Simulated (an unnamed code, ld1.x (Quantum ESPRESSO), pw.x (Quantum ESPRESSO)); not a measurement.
From atom to crystal: ultrasoft potential for zirconium (Zr)

```json
{
  "Element": "zirconium",
  "Generator": "ld1.x (Quantum ESPRESSO) 7.5",
  "Type": "ultrasoft",
  "Functional": "PBE",
  "Relativity": "scalar-relativistic",
  "Frozen core": "[Kr]",
  "Valence charge": "4",
  "Reference configuration": "4d2 5s2 5p0",
  "Partial waves": "5s (bound): rcut 2.70, rcutus 3.55 bohr; 5s channel at 3.2 Ry: rcut 2.70, rcutus 3.55 bohr; 5p (bound, empty): rcut 3.00, rcutus 3.85 bohr; 5p channel at 0.35 Ry: rcut 3.00, rcutus 3.85 bohr; 4d (bound): rcut 1.65, rcutus 1.75 bohr; 4d channel at 3.8 Ry: rcut 1.65, rcutus 1.75 bohr",
  "Local potential": "all-electron potential smoothed inside 3.60 bohr (lloc = -1)",
  "Core correction": "none",
  "Augmentation charge": "PSQ, inside the norm-conserving radii"
}
```

Crystal test: fcc Zr in pw.x 7.5, no spin, 13³ k-points, Fermi–Dirac smearing 0.01 Ry, cutoffs 45/380 Ry. The reference is all-electron LAPW (unnamed code) with the same functional, mesh and smearing; V0 and B0 come from Birch–Murnaghan fits to the pressures at five volumes. Errors are pseudo minus all-electron; Δ is the rms difference of the E(V) curves that follow from these fits, minima aligned, over ±6 % about the mean V0. Mesh and smearing are coarse, so the numbers serve the comparison and aren't converged zero-temperature values; the lattice is a test structure that the element need not adopt.

```tsv
V (Å³/atom)	P all-electron (GPa)	P pseudo (GPa)
22.068	5.32	13.00
22.648	2.68	9.80
23.229	0.31	6.91
23.810	-1.83	4.31
24.390	-3.75	1.96
```

All-electron: a0 = 4.534 Å (V0 = 23.31 Å³/atom), B0 = 89.0 GPa.

Pseudopotential: mean pressure error (GPa): +6.65. The pressure does not cross zero within the volumes sampled, so no fit is given. The largest radius (3.85 bohr) exceeds half the bond length (3.03 bohr), so the spheres overlap, which is one possible source of error among others. This is a poor potential for the solid.

At the middle volume, how do free energy and pressure move when the wave cutoff is lowered (ecutrho held at 380 Ry)?

```csv
cutoff (Ry),shift of F (meV/atom),shift of P (GPa)
20,+456.0,-10.41
27,+56.8,-2.53
36,+2.2,+0.12
```

The run at the middle volume (84 k-points, 8 iterations) took about 8.5 s on one core of a shared host (Neoverse-V1, 32 threads, 247 GiB, load 16).
